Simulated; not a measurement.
**Li₇AgPt₄, a cell with a point defect**

```
CELL_PARAMETERS angstrom
6.30476 3.75594 0.06798
-2.07973 3.71808 0.16488
-0.06160 0.20649 5.29243
ATOMIC_POSITIONS crystal
Pt 0.99176 0.98378 0.03241
Pt 0.98984 0.96453 0.48700
Pt 0.49858 0.50189 0.00527
Pt 0.51327 0.46754 0.50945
Ag 0.16968 0.49052 0.23711
Li 0.16330 0.53991 0.74709
Li 0.67565 0.04725 0.28976
Li 0.66310 0.02482 0.72655
Li 0.32133 0.00908 0.25694
Li 0.32851 0.00494 0.75494
Li 0.81617 0.48842 0.25454
Li 0.81498 0.45580 0.78092
```

Level: r2SCAN, no spin polarisation; 500 eV; 3×4×4 (shifted by 0.5, 0.5, 0 steps) mesh; fermi-dirac occupations (width 0.0168 eV); the program, fixed geometry.

**Formation energy.** -0.38 eV an atom against the elements' usual phases (free molecules for gases, crystals otherwise, with no correction for O₂ or N₂), so it is bound against them; other compounds may still compete. Relaxing would lower it.
**Stress.** The pressure is 4.6 GPa (compression positive), so with the atoms held at these fractions the cell would first expand; the forces are large, so a full relaxation may end otherwise. The principal stresses 0.9, 3.8, 9.0 GPa differ, so its shape would change too.
**Charges.** Bader charges in e: Li +0.85, Ag -0.19, Pt -1.59 to -1.34. In the mean Li gives up most and Pt takes most.
**Forces.** The largest is on Pt1: 4.34 eV/Å, components (-0.71, 0.41, -4.26). It makes 169° with the line to a nearest neighbour, Pt2 at 2.40 Å, pointing away from it.
**Contacts.** Li–Li at 2.16 Å: least valence density 0.07 e/Å³ and ELF 0.05 there. Ag–Li at 2.30 Å: least valence density 0.15 e/Å³ and ELF 0.04 there. Pt–Li at 2.38 Å: least valence density 0.19 e/Å³ and ELF 0.07 there. Both are smooth PAW fields, read partly inside the augmentation spheres.
**At the Fermi level.** It is a metal, with about 2.9 states/eV a cell as the mean within 0.25 eV of the Fermi level, mostly Pt d (39 %), Li s (26 %) and Pt s (14 %).

Origin: a cell with a point defect, so it need not be a known compound. Caveats: the k mesh is coarse if the cell is a metal; atoms or cell far from equilibrium.

Cost: the run behind this (12 atoms in its input) took 2.9 min on 2 threads (processor not recorded). The program was a development build.
